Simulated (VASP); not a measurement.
BeSe in VASP 6.6.1, single-point calculation

INCAR

```
IBRION = -1
ENCUT = 520
PREC = High
LWAVE = .FALSE.
ISIF = 2
SIGMA = 0.01
NSW = 0
ALGO = Normal
LASPH = .TRUE.
LCHARG = .FALSE.
EDIFF = 1E-7
MAGMOM = -3 3
NELM = 70
ISMEAR = 0
NBANDS = 11
LREAL = .FALSE.
METAGGA = R2SCAN
ISPIN = 2
```

KPOINTS

```
KPOINTS created by Atomic Simulation Environment
0
Gamma
8 8 8
0 0 0
```

POSCAR

```
Be Se
 1.0000000000000000
    -0.0000000000000000    2.5810353744964103    2.5810353744964103
     2.5810353744964103    0.0000000000000000    2.5810353744964103
     2.5810353744964103    2.5810353744964103    0.0000000000000000
 Be  Se
   1   1
Cartesian
  0.0000000000000000  0.0000000000000000 -0.0000000000000000
  1.2905176872482054  1.2905176872482054  1.2905176872482054
```

The recommended PBE PAW datasets give the neutral cell 8 valence electrons.

Command

```
mpirun -np 1 vasp_std
```

OSZICAR

```
N       E                     dE             d eps       ncg     rms          rms(c)
DAV:   1     0.871862190116E+01    0.87186E+01   -0.36955E+03  1292   0.618E+02
DAV:   2    -0.201467834286E+02   -0.28865E+02   -0.27474E+02  1728   0.111E+02
DAV:   3    -0.212764273236E+02   -0.11296E+01   -0.11283E+01  1636   0.219E+01
DAV:   4    -0.212804207436E+02   -0.39934E-02   -0.39931E-02  1473   0.149E+00
DAV:   5    -0.212804327343E+02   -0.11991E-04   -0.11991E-04  1607   0.847E-02    0.663E+00
DAV:   6    -0.205239341415E+02    0.75650E+00   -0.69716E+00  1403   0.178E+01    0.282E+00
DAV:   7    -0.205411868864E+02   -0.17253E-01   -0.28687E-01  1503   0.421E+00    0.200E+00
DAV:   8    -0.205373287304E+02    0.38582E-02   -0.82159E-02  1400   0.244E+00    0.158E+00
DAV:   9    -0.205279416343E+02    0.93871E-02   -0.91919E-03  1525   0.924E-01    0.260E-01
DAV:  10    -0.205285289568E+02   -0.58732E-03   -0.52851E-03  1358   0.555E-01    0.142E-01
DAV:  11    -0.205285697165E+02   -0.40760E-04   -0.91870E-04  1474   0.220E-01    0.511E-02
DAV:  12    -0.205286044729E+02   -0.34756E-04   -0.27184E-04  1386   0.111E-01    0.400E-02
DAV:  13    -0.205286362026E+02   -0.31730E-04   -0.35206E-05  1375   0.469E-02    0.126E-02
DAV:  14    -0.205286399839E+02   -0.37812E-05   -0.54711E-06  1476   0.190E-02    0.534E-03
DAV:  15    -0.205286399653E+02    0.18524E-07   -0.10598E-06  1408   0.893E-03    0.103E-03
DAV:  16    -0.205286399834E+02   -0.18100E-07   -0.18454E-07  1469   0.307E-03
   1 F= -.20528640E+02 E0= -.20528640E+02  d E =-.457760E-86  mag=    -0.0000
```

It converged. Results: pressure 0.3 GPa; magnetic moment of the cell 0.00 μB.

On sound settings r²SCAN gives a gap of 3.12 eV on its mesh and a pressure of 0.3 GPa for the intended cell.

The run took about 77 s on one core of a shared host (Intel Xeon Platinum 8488C) and held 0.15 GiB at most.
